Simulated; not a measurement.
# InCl (zincblende type): a single-point run

Wanted: a converged single-point run for InCl (zincblende type), and a check of what comes out.

Program: an electronic-structure code. Level of theory: DFT, PBEsol, all-electron LAPW, scalar-relativistic. These are calculated values, not measurements.

**1. The structure to begin with**

Symmetry: F-43m, No. 216, cubic system. Conventional cell: a = 5.881 Å, b = 5.881 Å, c = 5.881 Å, α = 90.00°, β = 90.00°, γ = 90.00°. In (site symmetry -43m) is surrounded by 4 Cl at 2.55 Å. Around Cl (site symmetry -43m) lie 4 In at 2.55 Å.

As a file:

```
In Cl
1.0
     0.00000    2.94066    2.94066
     2.94066    0.00000    2.94066
     2.94066    2.94066    0.00000
In Cl
1 1
Direct
  0.00000 0.00000 0.00000
  0.25000 0.25000 0.25000
```

**2. The run**

input.yaml reads:

```yaml
crystal:
  lattice:
    - [0.0, 2.940662723, 2.940662723]
    - [2.940662723, 0.0, 2.940662723]
    - [2.940662723, 2.940662723, 0.0]
  atoms:
    - { symbol: Xx, position: [0.0, 0.0, 0.0] }
    - { symbol: Cl, position: [0.25, 0.25, 0.25] }
kpoints:
  mp_grid: { grid: [13, 13, 13] }
scf:
  occupations: { method: fermi_dirac, width: 0.1 }
  max_iter: 80
hamiltonian:
  xc: pbesol
  pseudopotentials: { kind: all_electron, lapw: { basis_error: 0.001 } }
output:
  forces: true
  stress: true
  eigenvalues: true
  populations: true
```

The run is started by

```
$ dft run input.yaml --threads 1 --pin off --max-ram 2048MiB --backend cpu --events-out ev --progress --plain --runs-dir out
```

What happens when this is run?

Nothing was computed: the input was turned down at the start. Its message: «line 7 column 17: `Xx` is not an element symbol (H … Og, case-exact)»

An atom's symbol is no element symbol as the program reads them.

The cure: mend the symbol.
